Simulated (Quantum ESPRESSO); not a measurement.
# H on fcc sites of Ni(111), stepped through the coverage, part 5 of 10

Aim: how the results for H on fcc sites of Ni(111) change with the coverage.

Quantum ESPRESSO 7.5; plane-wave DFT, PBE, GBRV ultrasoft pseudopotentials.

So far. Step 6 (SCF with pw.x, 0 ML): The vacuum levels are read from the outermost 0.7 Å of the cell on either side. Step 6 (SCF with pw.x, 0 ML): Inside the slab this potential holds the local part of the pseudopotentials, which can be repulsive at the nuclei; only its value in the vacuum has a meaning of its own.

### Step 7. Relaxation with pw.x, 0.1667 ML

System of this step: Ni(111), 3 layers, 6 sites a cell, 1 H on fcc sites. The cell holds 19 atoms: 18 Ni and 1 H. Its edges and angles: a = 7.462 Å, b = 4.975 Å, c = 18.826 Å, α = 90.0°, β = 90.0°, γ = 60.0°. It derives from Ni. Vacuum lies along c.

Input file m1.relax.in:

```
&control
  prefix = 'm1.relax'
  outdir = './out'
  pseudo_dir = './pseudo'
  nstep = 70
  forc_conv_thr = 0.0015
  calculation = 'relax'
/
&system
  ibrav = 0
  nat = 19
  ntyp = 2
  ecutwfc = 40
  ecutrho = 200
  occupations = 'smearing'
  smearing = 'mv'
  degauss = 0.02
  nspin = 2
  starting_magnetization(1) = 0.12
/
&electrons
  conv_thr = 1e-07
  mixing_beta = 0.3
  electron_maxstep = 120
  mixing_mode = 'local-TF'
/
&ions
/
ATOMIC_SPECIES
  Ni  58.6934  ni_pbe_v1.4.uspp.F.UPF
  H   1.0080  h_pbe_v1.4.uspp.F.UPF
CELL_PARAMETERS angstrom
  7.46185267399947 0.00000000000000 0.00000000000000
  2.48728422466649 4.30810264998692 0.00000000000000
  0.00000000000000 0.00000000000000 18.82603589454892
ATOMIC_POSITIONS crystal
  Ni  0.000000000000 0.000000000000 0.371566804386 0 0 0
  Ni  0.000000000000 0.500000000000 0.371566804386 0 0 0
  Ni  0.333333333300 0.000000000000 0.371566804386 0 0 0
  Ni  0.333333333300 0.500000000000 0.371566804386 0 0 0
  Ni  0.666666666700 0.000000000000 0.371566804386 0 0 0
  Ni  0.666666666700 0.500000000000 0.371566804386 0 0 0
  Ni  0.111111111100 0.166666666700 0.479441827923 0 0 0
  Ni  0.111111111100 0.666666666700 0.479441827923 0 0 0
  Ni  0.444444444500 0.166666666700 0.479441827923 0 0 0
  Ni  0.444444444500 0.666666666700 0.479441827923 0 0 0
  Ni  0.777777777800 0.166666666700 0.479441827923 0 0 0
  Ni  0.777777777800 0.666666666700 0.479441827923 0 0 0
  Ni  0.888888888900 0.833333333300 0.587316851460
  Ni  0.888888888900 0.333333333300 0.587316851460
  Ni  0.222222222200 0.833333333300 0.587316851460
  Ni  0.222222222200 0.333333333300 0.587316851460
  Ni  0.555555555600 0.833333333300 0.587316851460
  Ni  0.555555555600 0.333333333300 0.587316851460
  H   0.000000000000 0.000000000000 0.628433195614
K_POINTS automatic
  4 5 1 0 0 0
```

On the command line:

```sh
> OMP_NUM_THREADS=1 mpirun -n 16 pw.x -nk 1 -in m1.relax.in > m1.relax.out
```

What it wrote:

```text
[banner, memory and clock lines left out]
Program PWSCF v.7.5 starts
[...]
number of electrons       =       325.00
     number of Kohn-Sham states=          196
     kinetic-energy cutoff     =      40.0000  Ry
     charge density cutoff     =     200.0000  Ry
[...]
number of k points=    11  Marzari-Vanderbilt smearing, width (Ry)=  0.0200
[...]
Dense  grid:   194871 G-vectors     FFT dimensions: (  64,  45, 162)
[...]
negative rho (up, down):  5.757E-03 4.476E-03
     Starting wfcs are  235 randomized atomic wfcs
[...]
negative rho (up, down):  6.317E-01 6.594E-01
[...]
estimated scf accuracy    <    3765.33234463 Ry
     total magnetization       =     3.43 Bohr mag/cell
     absolute magnetization    =     3.52 Bohr mag/cell
[...]
negative rho (up, down):  4.741E-01 4.909E-01
[...]
estimated scf accuracy    <     158.07390921 Ry
     total magnetization       =    20.04 Bohr mag/cell
     absolute magnetization    =    21.48 Bohr mag/cell
[...]
negative rho (up, down):  2.067E-01 2.142E-01
[...]
estimated scf accuracy    <      23.89814238 Ry
     total magnetization       =    18.87 Bohr mag/cell
     absolute magnetization    =    21.15 Bohr mag/cell
[...]
negative rho (up, down):  1.269E-01 1.321E-01
[...]
estimated scf accuracy    <      18.81708994 Ry
     total magnetization       =    12.98 Bohr mag/cell
     absolute magnetization    =    15.76 Bohr mag/cell
[...]
negative rho (up, down):  2.456E-02 2.604E-02
[...]
estimated scf accuracy    <       2.90112219 Ry
     total magnetization       =    12.89 Bohr mag/cell
     absolute magnetization    =    15.43 Bohr mag/cell
[...]
estimated scf accuracy    <       1.84533188 Ry
     total magnetization       =    13.47 Bohr mag/cell
     absolute magnetization    =    16.01 Bohr mag/cell
[...]
negative rho (up, down):  1.315E-03 1.297E-03
[...]
estimated scf accuracy    <       1.28131612 Ry
     total magnetization       =    13.27 Bohr mag/cell
     absolute magnetization    =    15.62 Bohr mag/cell
[...]
negative rho (up, down):  1.323E-03 1.296E-03
[...]
estimated scf accuracy    <       0.67910467 Ry
     total magnetization       =    12.53 Bohr mag/cell
     absolute magnetization    =    14.73 Bohr mag/cell
[...]
negative rho (up, down):  6.486E-06 7.263E-06
[...]
estimated scf accuracy    <       0.62757401 Ry
     total magnetization       =    12.39 Bohr mag/cell
     absolute magnetization    =    14.51 Bohr mag/cell
[...]
negative rho (up, down):  5.762E-02 5.808E-02
[...]
estimated scf accuracy    <       0.56883872 Ry
     total magnetization       =    12.25 Bohr mag/cell
     absolute magnetization    =    14.25 Bohr mag/cell
[...]
negative rho (up, down):  1.087E-01 1.099E-01
[...]
estimated scf accuracy    <       0.17554912 Ry
     total magnetization       =    12.45 Bohr mag/cell
     absolute magnetization    =    13.93 Bohr mag/cell
[...]
negative rho (up, down):  2.727E-02 2.489E-02
[...]
estimated scf accuracy    <       0.22903916 Ry
     total magnetization       =    12.90 Bohr mag/cell
     absolute magnetization    =    14.41 Bohr mag/cell
[...]
negative rho (up, down):  7.737E-02 7.291E-02
[...]
estimated scf accuracy    <       0.14182221 Ry
     total magnetization       =    12.41 Bohr mag/cell
     absolute magnetization    =    14.13 Bohr mag/cell
[...]
negative rho (up, down):  1.194E-01 1.127E-01
[...]
estimated scf accuracy    <       0.07071555 Ry
     total magnetization       =    12.58 Bohr mag/cell
     absolute magnetization    =    14.40 Bohr mag/cell
[...]
negative rho (up, down):  1.141E-01 1.081E-01
[...]
estimated scf accuracy    <       0.03604312 Ry
     total magnetization       =    12.60 Bohr mag/cell
     absolute magnetization    =    14.56 Bohr mag/cell
[...]
negative rho (up, down):  4.578E-02 4.328E-02
[...]
estimated scf accuracy    <       0.01521068 Ry
     total magnetization       =    12.66 Bohr mag/cell
     absolute magnetization    =    14.67 Bohr mag/cell
[...]
negative rho (up, down):  3.782E-02 3.584E-02
[...]
estimated scf accuracy    <       0.01062329 Ry
     total magnetization       =    12.64 Bohr mag/cell
     absolute magnetization    =    14.70 Bohr mag/cell
[...]
negative rho (up, down):  3.750E-02 3.556E-02
[...]
estimated scf accuracy    <       0.00610113 Ry
     total magnetization       =    12.64 Bohr mag/cell
     absolute magnetization    =    14.70 Bohr mag/cell
[...]
negative rho (up, down):  2.487E-02 2.361E-02
[...]
estimated scf accuracy    <       0.00241314 Ry
     total magnetization       =    12.63 Bohr mag/cell
     absolute magnetization    =    14.68 Bohr mag/cell
[...]
negative rho (up, down):  1.112E-02 1.059E-02
[...]
estimated scf accuracy    <       0.00185531 Ry
     total magnetization       =    12.63 Bohr mag/cell
     absolute magnetization    =    14.66 Bohr mag/cell
[...]
negative rho (up, down):  8.853E-03 8.417E-03
[...]
estimated scf accuracy    <       0.00079028 Ry
     total magnetization       =    12.62 Bohr mag/cell
     absolute magnetization    =    14.62 Bohr mag/cell
[...]
negative rho (up, down):  2.276E-03 2.389E-03
[...]
estimated scf accuracy    <       0.00047353 Ry
     total magnetization       =    12.62 Bohr mag/cell
     absolute magnetization    =    14.61 Bohr mag/cell
[...]
negative rho (up, down):  1.842E-03 1.990E-03
[...]
estimated scf accuracy    <       0.00008090 Ry
     total magnetization       =    12.64 Bohr mag/cell
     absolute magnetization    =    14.62 Bohr mag/cell
[...]
negative rho (up, down):  1.831E-03 2.016E-03
[...]
estimated scf accuracy    <       0.00006158 Ry
     total magnetization       =    12.64 Bohr mag/cell
     absolute magnetization    =    14.62 Bohr mag/cell
[...]
negative rho (up, down):  2.007E-03 2.214E-03
[...]
estimated scf accuracy    <       0.00002504 Ry
     total magnetization       =    12.64 Bohr mag/cell
     absolute magnetization    =    14.62 Bohr mag/cell
[...]
negative rho (up, down):  2.058E-03 2.313E-03
[...]
estimated scf accuracy    <       0.00001606 Ry
     total magnetization       =    12.64 Bohr mag/cell
     absolute magnetization    =    14.62 Bohr mag/cell
[...]
negative rho (up, down):  1.742E-03 2.023E-03
[...]
estimated scf accuracy    <       0.00000807 Ry
     total magnetization       =    12.64 Bohr mag/cell
     absolute magnetization    =    14.62 Bohr mag/cell
[...]
negative rho (up, down):  1.524E-03 1.818E-03
[...]
estimated scf accuracy    <       0.00000856 Ry
     total magnetization       =    12.64 Bohr mag/cell
     absolute magnetization    =    14.62 Bohr mag/cell
[...]
negative rho (up, down):  1.357E-03 1.665E-03
[...]
estimated scf accuracy    <       0.00000230 Ry
     total magnetization       =    12.64 Bohr mag/cell
     absolute magnetization    =    14.62 Bohr mag/cell
[...]
negative rho (up, down):  1.305E-03 1.618E-03
[...]
estimated scf accuracy    <       0.00000129 Ry
     total magnetization       =    12.64 Bohr mag/cell
     absolute magnetization    =    14.62 Bohr mag/cell
[...]
negative rho (up, down):  1.325E-03 1.643E-03
[...]
estimated scf accuracy    <       0.00000089 Ry
     total magnetization       =    12.64 Bohr mag/cell
     absolute magnetization    =    14.62 Bohr mag/cell
[...]
negative rho (up, down):  1.252E-03 1.572E-03
[...]
estimated scf accuracy    <       0.00000118 Ry
     total magnetization       =    12.64 Bohr mag/cell
     absolute magnetization    =    14.62 Bohr mag/cell
[...]
negative rho (up, down):  1.247E-03 1.568E-03
[...]
estimated scf accuracy    <       0.00000058 Ry
     total magnetization       =    12.64 Bohr mag/cell
     absolute magnetization    =    14.62 Bohr mag/cell
[...]
negative rho (up, down):  1.204E-03 1.522E-03
[...]
estimated scf accuracy    <       0.00000050 Ry
     total magnetization       =    12.64 Bohr mag/cell
     absolute magnetization    =    14.62 Bohr mag/cell
[...]
negative rho (up, down):  1.208E-03 1.526E-03
[...]
estimated scf accuracy    <       0.00000027 Ry
     total magnetization       =    12.64 Bohr mag/cell
     absolute magnetization    =    14.62 Bohr mag/cell
[...]
negative rho (up, down):  1.196E-03 1.514E-03
[...]
estimated scf accuracy    <       0.00000012 Ry
     total magnetization       =    12.64 Bohr mag/cell
     absolute magnetization    =    14.62 Bohr mag/cell
[...]
negative rho (up, down):  1.232E-03 1.554E-03
[...]
the Fermi energy is     2.4952 ev
!    total energy              =   -6179.62665669 Ry
     estimated scf accuracy    <       0.00000007 Ry
     smearing contrib. (-TS)   =      -0.00447480 Ry
     internal energy E=F+TS    =   -6179.62218189 Ry
[...]
one-electron contribution =  -36046.35446515 Ry
     hartree contribution      =   18050.74835731 Ry
     xc contribution           =    -640.14031288 Ry
     ewald contribution        =   12456.12423883 Ry
     total magnetization       =    12.64 Bohr mag/cell
     absolute magnetization    =    14.62 Bohr mag/cell
     convergence has been achieved in  37 iterations
     negative rho (up, down):  1.232E-03 1.554E-03
[...]
Total force =     0.049624     Total SCF correction =     0.000130
[...]
negative rho (up, down):  1.418E-03 1.360E-03
[...]
negative rho (up, down):  1.186E-03 1.310E-03
[...]
estimated scf accuracy    <       0.30708451 Ry
     total magnetization       =    12.59 Bohr mag/cell
     absolute magnetization    =    14.56 Bohr mag/cell
[...]
negative rho (up, down):  1.112E-03 1.272E-03
[...]
estimated scf accuracy    <       0.41368243 Ry
     total magnetization       =    12.69 Bohr mag/cell
     absolute magnetization    =    14.65 Bohr mag/cell
[...]
negative rho (up, down):  1.035E-03 1.225E-03
[...]
estimated scf accuracy    <       0.04054989 Ry
     total magnetization       =    12.63 Bohr mag/cell
     absolute magnetization    =    14.60 Bohr mag/cell
[...]
negative rho (up, down):  7.890E-04 1.043E-03
[...]
estimated scf accuracy    <       0.02116478 Ry
     total magnetization       =    12.63 Bohr mag/cell
     absolute magnetization    =    14.60 Bohr mag/cell
[...]
negative rho (up, down):  7.358E-04 1.000E-03
[...]
estimated scf accuracy    <       0.00313824 Ry
     total magnetization       =    12.65 Bohr mag/cell
     absolute magnetization    =    14.62 Bohr mag/cell
[...]
negative rho (up, down):  6.773E-04 9.393E-04
[...]
estimated scf accuracy    <       0.00022700 Ry
     total magnetization       =    12.65 Bohr mag/cell
     absolute magnetization    =    14.63 Bohr mag/cell
[...]
negative rho (up, down):  6.417E-04 9.004E-04
[...]
estimated scf accuracy    <       0.00040835 Ry
     total magnetization       =    12.65 Bohr mag/cell
     absolute magnetization    =    14.63 Bohr mag/cell
[...]
negative rho (up, down):  5.501E-04 7.969E-04
[...]
estimated scf accuracy    <       0.00033488 Ry
     total magnetization       =    12.65 Bohr mag/cell
     absolute magnetization    =    14.63 Bohr mag/cell
[...]
negative rho (up, down):  5.368E-04 7.877E-04
[...]
estimated scf accuracy    <       0.00005318 Ry
     total magnetization       =    12.65 Bohr mag/cell
     absolute magnetization    =    14.63 Bohr mag/cell
[...]
negative rho (up, down):  5.359E-04 7.957E-04
[...]
estimated scf accuracy    <       0.00004122 Ry
     total magnetization       =    12.65 Bohr mag/cell
     absolute magnetization    =    14.63 Bohr mag/cell
[...]
negative rho (up, down):  5.793E-04 8.544E-04
[...]
estimated scf accuracy    <       0.00002117 Ry
     total magnetization       =    12.66 Bohr mag/cell
     absolute magnetization    =    14.63 Bohr mag/cell
[...]
negative rho (up, down):  6.278E-04 9.118E-04
[...]
estimated scf accuracy    <       0.00001249 Ry
     total magnetization       =    12.65 Bohr mag/cell
     absolute magnetization    =    14.63 Bohr mag/cell
[...]
negative rho (up, down):  6.517E-04 9.386E-04
[...]
estimated scf accuracy    <       0.00000961 Ry
     total magnetization       =    12.65 Bohr mag/cell
     absolute magnetization    =    14.63 Bohr mag/cell
[...]
negative rho (up, down):  7.534E-04 1.051E-03
[...]
estimated scf accuracy    <       0.00000688 Ry
     total magnetization       =    12.66 Bohr mag/cell
     absolute magnetization    =    14.63 Bohr mag/cell
[...]
negative rho (up, down):  8.921E-04 1.199E-03
[...]
estimated scf accuracy    <       0.00000528 Ry
     total magnetization       =    12.65 Bohr mag/cell
     absolute magnetization    =    14.63 Bohr mag/cell
[...]
negative rho (up, down):  9.902E-04 1.303E-03
[...]
estimated scf accuracy    <       0.00000382 Ry
     total magnetization       =    12.66 Bohr mag/cell
     absolute magnetization    =    14.63 Bohr mag/cell
[...]
negative rho (up, down):  1.074E-03 1.391E-03
[...]
estimated scf accuracy    <       0.00000166 Ry
     total magnetization       =    12.66 Bohr mag/cell
     absolute magnetization    =    14.63 Bohr mag/cell
[...]
negative rho (up, down):  1.161E-03 1.482E-03
[...]
estimated scf accuracy    <       0.00000125 Ry
     total magnetization       =    12.66 Bohr mag/cell
     absolute magnetization    =    14.63 Bohr mag/cell
[...]
negative rho (up, down):  1.210E-03 1.532E-03
[...]
estimated scf accuracy    <       0.00000041 Ry
     total magnetization       =    12.66 Bohr mag/cell
     absolute magnetization    =    14.63 Bohr mag/cell
[...]
negative rho (up, down):  1.223E-03 1.546E-03
[...]
estimated scf accuracy    <       0.00000026 Ry
     total magnetization       =    12.66 Bohr mag/cell
     absolute magnetization    =    14.63 Bohr mag/cell
[...]
negative rho (up, down):  1.244E-03 1.567E-03
[...]
estimated scf accuracy    <       0.00000014 Ry
     total magnetization       =    12.66 Bohr mag/cell
     absolute magnetization    =    14.63 Bohr mag/cell
[...]
negative rho (up, down):  1.238E-03 1.560E-03
[...]
```

It took 89 min on 16 MPI ranks of Arm Neoverse V2, shared host; peak memory 3 GiB; 24 h of CPU time.

The steps of the relaxation:

```
step  energy less that of the first step (eV)  largest force (eV/Å)
   1                                   0.0000                0.7014
   2                                  -0.0278                0.5363
   3                                  -0.0453                0.3862
   4                                  -0.0578                0.2018
   5                                  -0.0619                0.1763
   6                                  -0.0659                0.1821
   7                                  -0.0689                0.1202
   8                                  -0.0700                0.0496
   9                                  -0.0704                0.0533
  10                                  -0.0708                0.0563
  11                                  -0.0711                0.0483
  12                                  -0.0713                0.0327
```

The atoms that moved most (Å):

```
atom      dx      dy      dz  length
 H19  -0.002   0.003   0.119   0.120
Ni17   0.001   0.000  -0.044   0.044
Ni16   0.010  -0.005  -0.041   0.042
Ni18  -0.009   0.006  -0.040   0.042
Ni13  -0.009  -0.004  -0.013   0.016
Ni14   0.000   0.011  -0.012   0.016
Ni15   0.008  -0.003  -0.008   0.012
```

Final coordinates:

```cif
data_structure
_symmetry_space_group_name_H-M 'P 1'
_symmetry_Int_Tables_number 1
_cell_length_a 7.4619
_cell_length_b 4.9746
_cell_length_c 18.8260
_cell_angle_alpha 90.000
_cell_angle_beta 90.000
_cell_angle_gamma 60.000
_cell_volume 605.19
loop_
_atom_site_label
_atom_site_type_symbol
_atom_site_fract_x
_atom_site_fract_y
_atom_site_fract_z
_atom_site_occupancy
Ni1 Ni 0.00000 0.00000 0.37157 1
Ni2 Ni 0.00000 0.50000 0.37157 1
Ni3 Ni 0.33333 0.00000 0.37157 1
Ni4 Ni 0.33333 0.50000 0.37157 1
Ni5 Ni 0.66667 0.00000 0.37157 1
Ni6 Ni 0.66667 0.50000 0.37157 1
Ni7 Ni 0.11111 0.16667 0.47944 1
Ni8 Ni 0.11111 0.66667 0.47944 1
Ni9 Ni 0.44444 0.16667 0.47944 1
Ni10 Ni 0.44444 0.66667 0.47944 1
Ni11 Ni 0.77778 0.16667 0.47944 1
Ni12 Ni 0.77778 0.66667 0.47944 1
Ni13 Ni 0.88800 0.83242 0.58665 1
Ni14 Ni 0.88801 0.33581 0.58670 1
Ni15 Ni 0.22356 0.83265 0.58692 1
Ni16 Ni 0.22393 0.33216 0.58514 1
Ni17 Ni 0.55568 0.83322 0.58499 1
Ni18 Ni 0.55398 0.33462 0.58517 1
H19 H 0.99943 0.00073 0.63478 1
```

The relaxation lowers the energy by 4 meV an atom. On the free atoms the largest force ends at 0.033 eV/Å.

Read from the output:

- free energy: -84078.1752 eV
- Fermi energy: 2.494 eV
- magnetization: 12.72 μB
- absolute magnetization: 14.69 μB

(Part 5 of 10 ends here.)

[Logs are printed without paths, hosts, clocks, repeated set-up lines and the standing remarks that a program may print on its own settings, such as how far it seeks lower states.]

[Hosts, paths, dates, database ids (printed as entryN), source tags and the programs' standing remarks are cut or masked in the printed files.]

[Maps of the electrostatic potential energy from the unnamed code leave out the sawtooth potential of an applied field or a dipole correction, so their vacuum need not be flat; planar profiles and work functions include it.]
